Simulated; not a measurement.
System: LaN (rock salt type), 2 atoms in the cell.

```xyz
2
Lattice="0.0000 2.6600 2.6600 2.6600 0.0000 2.6600 2.6600 2.6600 0.0000" Properties=species:S:1:pos:R:3 pbc="T T T"
La    0.0000    0.0000    0.0000
N     2.6600    2.6600    2.6600
```

All numbers below come from a development build, HSE06, plane waves, PAW datasets (generated hard set).

Cutoff 700 eV; exchange singularity: regularized; k-mesh 6×6×6 Γ-centred; Fermi–Dirac smearing of 0.02 eV; no spin polarisation; no spin–orbit coupling.

Problem. How large is the gap on this mesh, is it direct, and where do the band edges lie (fractions of the reciprocal vectors of this cell)?

Solution. 0.83 eV, direct at (0.000, -0.500, -0.500).

Problem. List the levels near the gap at (0.000, 0.000, 0.000), (0.000, 0.333, 0.333), (0.000, 0.333, -0.333), (0.000, -0.500, -0.500), in eV from the top of the valence band (v1 is the highest filled band, c1 the lowest empty one).

Solution. 
| k | v4 | v3 | v2 | v1 | c1 | c2 | c3 |
| --- | --- | --- | --- | --- | --- | --- | --- |
| (0.000, 0.000, 0.000) | -13.18 | -0.25 | -0.25 | -0.25 | 3.82 | 3.82 | 3.82 |
| (0.000, 0.333, 0.333) | -12.62 | -1.43 | -0.22 | -0.22 | 1.31 | 6.08 | 6.29 |
| (0.000, 0.333, -0.333) | -12.02 | -2.00 | -1.42 | -0.46 | 3.81 | 5.21 | 5.90 |
| (0.000, -0.500, -0.500) | -13.32 | -0.01 | -0.01 | 0.00 | 0.83 | 6.33 | 6.34 |

A gap read on the mesh is an upper bound of this method's gap, since the mesh can miss a band edge. Spin–orbit coupling is left out; with heavy elements it can shift the gap and split levels by tenths of an eV. Potentials made with PBE were used with another functional.
